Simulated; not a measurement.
Crystal: CoS.

```
Co S
1.0
     3.10980    3.10980    0.00000
    -3.10980    3.10980    0.00000
     0.00000    0.00000    3.10980
Co S
2 2
Direct
  0.00000 0.00000 0.00000
  0.50000 0.50000 0.00000
  0.50000 0.00000 0.50000
  0.00000 0.50000 0.50000
```

Measurements of this composition are mostly on another form, of space group No. 194.

The cell isn't the ideal one: another cell of the same crystal, with 4 atoms.

Base run:

| Item | Value |
| --- | --- |
| Program | unnamed code |
| Functional | LDA |
| Potentials or basis | built-in PAW |
| Cutoff | 420 eV |
| Density cutoff | 1680 eV |
| k mesh | 4 × 4 × 6 |
| Occupations | gaussian, width 0.05 eV |
| Spin | collinear spin, antiferromagnetic start |
| Starting moments | [2.0, -2.0, 0.0, 0.0] μB |
| Hubbard terms | Co d U = 6 eV |

Its results: band gap on the k mesh none (metal or under the smearing width); pressure -5.9 GPa; net moment 0.00 μB per cell; site moments Co +2.53, -2.53; S -0.00, +0.00 μB.

Question: The run is repeated on the same cell with these changes: functional from LDA to PBEsol; hubbard terms from Co d U = 6 eV to Co d U = 7 eV. What comes out?

Answer: Band gap on the k mesh none (metal or under the smearing width); pressure 0.9 GPa; net moment 0.00 μB per cell; site moments Co +2.68, -2.68; S +0.00, -0.00 μB.

Several settings changed at once, so the effect can't be laid on one alone.

Caveats: the magnetic or orbital state may not be the lowest; the PAW data sets come from PBE, with cores solved anew for the run's functional, which leaves a small shift of forces and pressure.

Not every run made on this cell is shown here.

Wall-clock times with 4 atoms in the input: PBEsol+U single point, 11 s; LDA+U single point, 24 s. They ran on 2 threads of Intel Xeon at 2.7 GHz. Launch command: `dft run input.yaml --threads 2 --pin off --max-ram 5632MiB --backend cpu --events-out ev --progress --plain --runs-dir out`. The times give a sense of scale, and aren't a controlled comparison. The hosts were shared, so the times are rough. The program was a development build.
